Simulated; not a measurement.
Energy ranking of CrC5 structures

Level of theory: DFT PBE, scalar-relativistic, plane waves, PAW. Settings: cutoff 420 eV, Γ-centred meshes spaced at most about 0.3 Å⁻¹, and about 0.25 Å⁻¹ or finer for metals (2π included), Gaussian smearing. Spin is collinear in cells that carry moments; the others ran without spin or lost their moments.

The zero of energy is the elements' standard structures at the same level; no fitted shifts are applied.

These are static total energies at zero pressure. The comparison covers the computed candidates alone. No dispersion correction is applied, so the spacing and binding between layers, chains or molecules are poorly described (P1, P-3m1, P6/mmm at 9.5 Å³/atom, P6/mmm at 11.8 Å³/atom), and this can change margins and order among such cells. A magnetic state wasn't ruled out in cells without spin, among them P1. The reference form of C is held partly by dispersion forces, which this level lacks. The magnetic state reached may not be the lowest.

Invented guesses were relaxed alike, and ends that match in structure, energy and magnetic state were merged. ΔE counts from the first row. Coordination counts C atoms around Cr (those within 1.25 times the shortest such distance or 1.15 times the sum of covalent radii, 1.27 where that leaves under three; a plus sign parts nearer from farther groups). The ends were matched against large subsets of the Crystallography Open Database and the Materials Project, so a missing match doesn't prove that a structure is unreported.

| # | reached from | type and space group | atoms | Å³/atom | coordination | ΔE (meV/atom) | gap on mesh (eV) | moments | in databases |
| --- | --- | --- | --- | --- | --- | --- | --- | --- | --- |
| 1 | a relaxed cell, shaken at random and relaxed again | P1 (No. 1) | 12 | 10.4 | Cr 1+3 | 0 | 0.00 | none | no match |
| 2 | a cell proposed by chemical analogy | P-3m1 (No. 164) | 12 | 10.1 | Cr 6 | 89 | 0.00 | parallel, 0.5 μB | no match |
| 3 | a cell proposed by chemical analogy | P6/mmm (No. 191) | 12 | 9.5 | Cr 6+6 | 307 | 0.00 | none | no match |
| 4 | a cell proposed by chemical analogy | P-62m (No. 189) | 6 | 9.6 | Cr 3 | 752 | 0.00 | none | no match |
| 5 | random cell | F-43m (No. 216) | 6 | 11.9 | Cr 4 | 2249 | 0.00 | opposed, unequal moments (Cr +1.1, C -1.3 μB) | no match |
| 6 | YRh5 type (P6/mmm) | P6/mmm (No. 191) | 6 | 11.8 | Cr 6 | 2442 | 0.00 | parallel, 1.3 μB | no match |
| 7 | LuCu5 type (F-43m) | F-43m (No. 216) | 6 | 7.7 | Cr 16 | 2745 | 0.00 | parallel, 1.1 μB | no match |

The lowest: Space group P1 (No. 1), triclinic, a = 2.486 Å, b = 2.486 Å, c = 23.234 Å, α = 89.5°, β = 89.0°, γ = 60.6°. Cr on its first site is surrounded by 1 C at 2.10 Å, 8 Cr at 2.40–2.51 Å and 3 C at 2.44–2.51 Å; Cr on its second site is surrounded by 1 C at 2.10 Å, 8 Cr at 2.40–2.51 Å and 3 C at 2.44–2.51 Å; around C on its first site lie 3 C at 1.43–1.44 Å; C on its second site has 3 C at 1.43–1.44 Å; around C on its third site lie 3 C at 1.43–1.44 Å; 7 more sites not described. Its energy over the elements is +0.16 eV/atom. A positive value: parting into the elements would lower its energy. An observed structure of this formula, if there is one, may be missing.

```cif
data_structure
_symmetry_space_group_name_H-M 'P1'
_symmetry_Int_Tables_number 1
_cell_length_a 2.4858
_cell_length_b 2.4858
_cell_length_c 23.2339
_cell_angle_alpha 89.480
_cell_angle_beta 89.004
_cell_angle_gamma 60.564
_cell_volume 125.01
loop_
_atom_site_label
_atom_site_type_symbol
_atom_site_symmetry_multiplicity
_atom_site_Wyckoff_symbol
_atom_site_fract_x
_atom_site_fract_y
_atom_site_fract_z
_atom_site_occupancy
Cr1 Cr 1 a 0.74644 0.73304 0.54401 1
Cr2 Cr 1 a 0.29251 0.26568 0.45604 1
C1 C 1 a 0.99160 0.97983 0.81556 1
C2 C 1 a 0.65782 0.64604 0.81556 1
C3 C 1 a 0.31931 0.33563 0.99995 1
C4 C 1 a 0.65312 0.66944 0.99994 1
C5 C 1 a 0.96376 0.01954 0.18442 1
C6 C 1 a 0.29755 0.35333 0.18443 1
C7 C 1 a 0.41475 0.41468 0.63117 1
C8 C 1 a 0.74748 0.74791 0.63448 1
C9 C 1 a 0.62420 0.58406 0.36888 1
C10 C 1 a 0.29147 0.25082 0.36557 1
```

The second: Space group P-3m1 (No. 164), trigonal, a = 2.495 Å, c = 22.545 Å. Cr is surrounded by 6 C at 2.43–2.44 Å and 9 Cr at 2.49–2.52 Å; around C on its first site lie 3 C at 1.44 Å; around C on its second site lie 3 C at 1.44 Å; C on its third site is surrounded by 3 C at 1.44 Å; 2 more sites not described. Counting C atoms around Cr, the first has Cr 1+3 and the second has Cr 6. The first and the second both hold C–C nets. Cells relaxed within their symmetry can be saddle points. Some candidate types were left out of the draw beforehand, so a known form may be missing.
